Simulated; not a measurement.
6 guesses for TeWS4 and where they end

Theory: DFT PBE, scalar-relativistic, plane waves, PAW. Settings: cutoff 420 eV, Γ-centred meshes spaced at most about 0.3 Å⁻¹, and about 0.25 Å⁻¹ or finer for metals (2π included), Gaussian smearing. Collinear spin in cells that started with moments and kept them past the coarse steps, no spin elsewhere.

Each guess was relaxed in cell and atoms at zero pressure, within the symmetry of its start. These are static total energies at zero pressure. Coordination counts S or Te atoms around W (for each partner element, those within 1.25 times its shortest distance or 1.15 times the sum of covalent radii, where it is the nearest in units of that sum or under 1.3).

```csv
guess,made from,start group,V start (Å³/atom),end group,V end (Å³/atom),coordination at the end,gap on mesh (eV),largest moment (μB),E over the lowest end (meV/atom)
1,random cell,P4/mmm,27.2,P4/mmm,31.1,W 6,0,-,408
2,LaAlCo4 type,P-6m2,25.1,P-6m2,24.9,W 6,0,-,226
3,PdRhPb4 type,I422,22.0,I422,18.2,W 10,0,-,497
4,CeNdC4 type,P4/mmm,20.5,P4/mmm,21.9,W 8,0,-,247
5,CrWO4 type,Cmmm,23.7,Cmmm,22.9,W 6,0,-,0
6,YbInCu4 type,F-43m,22.5,?,?,?,?,?,?
```

Guess 6 as it starts:

```cif
data_structure
_symmetry_space_group_name_H-M 'F-43m'
_symmetry_Int_Tables_number 216
_cell_length_a 8.1434
_cell_length_b 8.1434
_cell_length_c 8.1434
_cell_angle_alpha 90.000
_cell_angle_beta 90.000
_cell_angle_gamma 90.000
_cell_volume 540.03
loop_
_atom_site_label
_atom_site_type_symbol
_atom_site_symmetry_multiplicity
_atom_site_Wyckoff_symbol
_atom_site_fract_x
_atom_site_fract_y
_atom_site_fract_z
_atom_site_occupancy
Te1 Te 4 d 0.25000 0.25000 0.75000 1
W1 W 4 a 0.00000 0.00000 0.00000 1
S1 S 16 e 0.87469 0.37469 0.87469 1
```

**Question.** Fill in the missing row: what does this guess relax into, and where does it rank?

**Answer.** It ends in space group F-43m (No. 216), with a = 7.452 Å, 17.2 Å³/atom and no gap, with moments up to 0.9 μB. It lies 1.37 eV/atom over the lowest end, above guess 3 and so the highest of the set. Counting S or Te atoms around W, this end has W 16 and the lowest (guess 5) has W 6.

```xyz
6
Lattice="0.0000 3.7259 3.7259 3.7259 0.0000 3.7259 3.7259 3.7259 0.0000" Properties=species:S:1:pos:R:3 pbc="T T T"
Te    1.8630    1.8630    1.8630
W     0.0000    0.0000    0.0000
S     2.7644    4.6875    2.7644
S     4.6875    2.7644    2.7644
S     4.6875    4.6875    4.6875
S     2.7644    2.7644    4.6875
```

Energies over the elements count from the elements' standard structures at the same level, with no fitted energy shifts.

**Question.** Is the lowest end bound against the elements?

**Answer.** Too close to call: its formation energy is +0.01 eV/atom. The formation energy is too near zero to say whether this cell lies below the elements.

Weakly bound directions are ill-defined at this level, which has no dispersion term (P-6m2, P4/mmm at 21.9 Å³/atom), and this can change margins and order among such cells. These runs have no spin–orbit coupling, which can matter for Te and W. A magnetic state wasn't ruled out in cells without spin, among them P-6m2, P4/mmm at 21.9 Å³/atom, P4/mmm at 31.1 Å³/atom, I422. The reference forms of S and Te are held partly by dispersion forces, which this level lacks. The magnetic state reached may not be the lowest. Cells relaxed within their symmetry can be saddle points. A lower structure may well exist outside this small set. Some types were kept out of the candidates beforehand, so the set may lack a known form.

Cost: 6 of the runs behind this (PBE cell relaxation; inputs of 6 atoms) took 93 s to 3.2 min of wall time each (median 2.3 min), on one thread of Intel Xeon at 2.7 GHz. Launch command: `dft run input.yaml --threads 1 --pin off --max-ram 2560MiB --backend cpu --events-out ev --progress --plain --runs-dir out`. The hosts were shared with other jobs. The program was a development build.
